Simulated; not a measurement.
Trial structures of Li2Sm: starts and ends

Level of theory: DFT PBE, scalar-relativistic, plane waves, PAW, and for the lanthanide a 4f-in-core norm-conserving potential. Settings: cutoff 690 eV, Γ-centred meshes spaced at most about 0.3 Å⁻¹, and about 0.25 Å⁻¹ or finer for metals (2π included), Gaussian smearing. No spin polarisation in the final relaxations.

Each guess was relaxed in cell and atoms at zero pressure, within the symmetry of its start. All energies are static (0 K, no zero-point motion). Coordination counts all near atoms (those within 1.25 times the shortest distance at each site; a plus sign parts nearer from farther groups; a slash parts the counts of unlike sites).

| guess | made from | start group | V start (Å³/atom) | end group | V end (Å³/atom) | coordination at the end | gap on mesh (eV) | E over the lowest end (meV/atom) |
| --- | --- | --- | --- | --- | --- | --- | --- | --- |
| 1 | SiNi2 type | P6_3/mmc | 14.9 | P6_3/mmc (Ni2In) | 25.4 | Li 5+6/2+12, Sm 5+6 | 0 | 141 |
| 2 | TiSe2 type | P-3m1 | 15.3 | P-3m1 | 26.1 | Li 12, Sm 12 | 0 | 0 |
| 3 | SmB2 type | P6/mmm | 14.8 | P6/mmm | 24.7 | Li 3+8, Sm 14 | 0 | 32 |
| 4 | CrH2 type | Fm-3m | 13.5 | Fm-3m (fluorite) | 31.5 | Li 4+6, Sm 8 | 0 | 649 |
| 5 | random cell | R-3m | 16.5 | ? | ? | ? | ? | ? |

Guess 5 as it starts:

Space group R-3m:H (No. 166). a = 3.862 Å, b = 3.862 Å, c = 11.479 Å, α = 90.00°, β = 90.00°, γ = 120.00°
| atom | site | symmetry | x | y | z |
| --- | --- | --- | --- | --- | --- |
| Li | 6c | 3m | 0.0000 | 0.0000 | 0.7240 |
| Sm | 3b | -3m | 0.6667 | 0.3333 | 0.8333 |

Problem. Predict the end of this guess and its energy over the lowest end.

Solution. It ends in space group R-3m (No. 166), with a = 3.370 Å, c = 24.062 Å, 26.3 Å³/atom and no gap; its coordination is Li 12, Sm 12. It lies 4 meV/atom over the lowest end, within the noise of guess 2 and below guess 3. Counting all near atoms, this end and the lowest (guess 2) both have Li 12, Sm 12.

```cif
data_structure
_symmetry_space_group_name_H-M 'P 1'
_symmetry_Int_Tables_number 1
_cell_length_a 8.2533
_cell_length_b 8.2533
_cell_length_c 8.2533
_cell_angle_alpha 23.557
_cell_angle_beta 23.557
_cell_angle_gamma 23.557
_cell_volume 78.86
loop_
_atom_site_label
_atom_site_type_symbol
_atom_site_fract_x
_atom_site_fract_y
_atom_site_fract_z
_atom_site_occupancy
Li1 Li 0.71810 0.71810 0.71810 1
Li2 Li 0.28190 0.28190 0.28190 1
Sm1 Sm 0.50000 0.50000 0.50000 1
```

The zero of energy is the elements' standard structures at the same level; no fitted shifts are applied.

Problem. Is the lowest end bound against the elements?

Solution. No: its formation energy is +0.11 eV/atom. The separate elements lie lower, so it is unstable against them.

The k mesh leaves some 4 meV/atom of noise in the energy of each metallic cell. Cells relaxed within their symmetry can be saddle points. A lower structure may well exist outside this small set. Some types were kept out of the candidates beforehand, so the set may lack a known form.

The lanthanide is trivalent by construction, without f bands, f moments or other valences. The reference runs of the other elements, and any phases without the lanthanide, used 420 eV, which shifts energies against them by under 10 meV/atom. The lanthanide's reference is the lowest of its hcp, dhcp and fcc cells.

Timing: 5 of the runs behind this (PBE cell relaxation; inputs of 3 to 6 atoms) needed 31 s to 5.2 min of wall time each (median 92 s), on one thread of Arm Neoverse V1. Launch command: `dft run input.yaml --threads 1 --pin off --max-ram 2560MiB --backend cpu --events-out ev --progress --plain --runs-dir out`. The hosts were shared, so the times are rough. The program was a development build.
